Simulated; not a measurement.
**Cu on an As site + As on a Cu site in YbCuAs2, calculated**

Level of theory: PBE, no spin polarisation, scalar-relativistic; plane waves to 420 eV (PAW set soft_2), k-mesh 3×3×2 shifted by half a step.

The relaxed host crystal (no gap at this level of theory):

```
Yb Cu As
1.0
     3.94348    0.00000    0.00000
     0.00000    3.94348    0.00000
     0.00000    0.00000    9.67758
Yb Cu As
2 2 4
Direct
  0.50000 0.00000 0.23850
  0.00000 0.50000 0.76150
  0.00000 0.00000 0.50000
  0.50000 0.50000 0.50000
  0.00000 0.00000 0.00000
  0.50000 0.50000 0.00000
  0.50000 0.00000 0.65687
  0.00000 0.50000 0.34313
```

Supercell of 32 atoms, rows of the matrix [[-2,0,0],[0,-2,0],[0,0,1]] times the cell vectors; Cu on an As site at (0.000, 0.000, 0.000); As on a Cu site at (-1.000, -1.000, 0.500) in fractions of the cell above. Atoms are relaxed at the host's cell, from a start shaken by 0.03 Å near the defect.

Distances from the Cu atom (Å), by shell of the perfect crystal:

```csv
shell,perfect crystal,"relaxed, charge 0"
4 As,2.79,2.60 (2.59 to 2.61)
4 Yb,3.04,3.07 (3.04 to 3.10)
4 As,3.86,3.88 (3.85 to 3.90)
```

| charge | gap of the cell on the mesh (eV) |
| --- | --- |
| 0 | 0.00 |

Formation energy of the neutral defect: 2.44 eV; no atoms are exchanged with the outside, so it hangs on no chemical potential.

Relaxed cell at charge 0:

```
YbCuAs2 Cu_As+As_Cu charge 0
1.0
    -7.8870    0.0000    0.0000
     0.0000   -7.8870    0.0000
     0.0000    0.0000    9.6776
Yb Cu As
8 8 16
Direct
  0.2462 0.4981 0.2274
  0.2466 0.9978 0.2456
  0.7529 0.4981 0.2273
  0.7524 0.9978 0.2457
  0.9995 0.2480 0.7586
  0.9994 0.7545 0.7515
  0.4994 0.2486 0.7707
  0.4995 0.7549 0.7750
  0.9995 0.4981 0.5056
  0.9995 0.0002 0.5002
  0.4995 0.9996 0.4946
  0.2499 0.2509 0.5000
  0.2515 0.7484 0.5003
  0.7491 0.2510 0.4999
  0.7475 0.7484 0.5003
  0.9996 0.0023 0.0006
  0.4995 0.4984 0.5001
  0.9998 0.5119 0.9911
  0.4996 0.0100 0.0076
  0.4996 0.5036 0.0002
  0.2391 0.2264 0.0013
  0.2256 0.7609 0.9993
  0.7598 0.2261 0.0013
  0.7730 0.7609 0.9993
  0.2445 0.5005 0.6776
  0.2533 0.0008 0.6561
  0.7545 0.5004 0.6775
  0.7457 0.0009 0.6561
  0.4995 0.2440 0.3227
  0.4995 0.7535 0.3228
  0.9995 0.2522 0.3429
  0.9995 0.7448 0.3452
```

Caveats: 4f shell without a U, which puts 4f levels too near the Fermi level; small supercell, so energies and levels can be off by tenths of an eV; one random start near the defect, so other minima are possible.

Wall times, where recorded: PBE single point (32 atoms), 17 s; PBE cell relaxation (2 runs, 8 atoms), 18 to 29 s each; PBE relaxation (32 atoms), 10 min. They ran on 8 threads of Arm Neoverse V1. Launch command: `dft run input.yaml --threads 8 --pin off --max-ram 14336MiB --backend cpu --events-out ev --progress --plain --runs-dir out`. The times give a sense of scale, and aren't a controlled comparison. The machines were shared with other jobs. The program was a development build.
